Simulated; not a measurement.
# BeSe and its competing phases

These are results of DFT PBE, scalar-relativistic, plane waves, PAW, not measurements. All cells share a 420 eV cutoff and Γ-centred k meshes spaced at most about 0.3 Å⁻¹ (2π included). No spin polarisation.

Formation energies are uncorrected and refer to the elements' standard structures at the same level.

All energies are static (0 K, no zero-point motion). The reference form of Se is held partly by dispersion forces, which this level lacks.

The competitors are the elements and 1 reference phase of this chemical system (from databases or known types: BeSe), relaxed at the same level; other known phases may be missing.

The candidate was reached from: close-packed anion layers stacked AB.

```xyz
4
Lattice="3.5196 0.0000 0.0000 -1.7598 3.0480 0.0000 0.0000 0.0000 5.5467" Properties=species:S:1:pos:R:3 pbc="T T T"
Be    0.0000    0.0000    0.0000
Be    0.0000    0.0000    2.7734
Se    0.0000    2.0320    4.1600
Se    1.7598    1.0160    1.3867
```

Problem. Is it stable, and against what?

Solution. Not the lowest form: another structure of the same formula lies lower. Its formation energy is -0.295 eV/atom. The lowest competing phase at this composition is this:

```csv
phase,space group,source,share of atoms,ΔE_f (eV/atom)
BeSe,F-43m (No. 216),COD,1.0000,-0.797
```

The candidate lies 0.50 eV/atom above this phase. The candidate matches no cell in the subsets of the Crystallography Open Database and the Materials Project at hand. The margin is far too high for a likely synthesis. It has the nickel arsenide type.
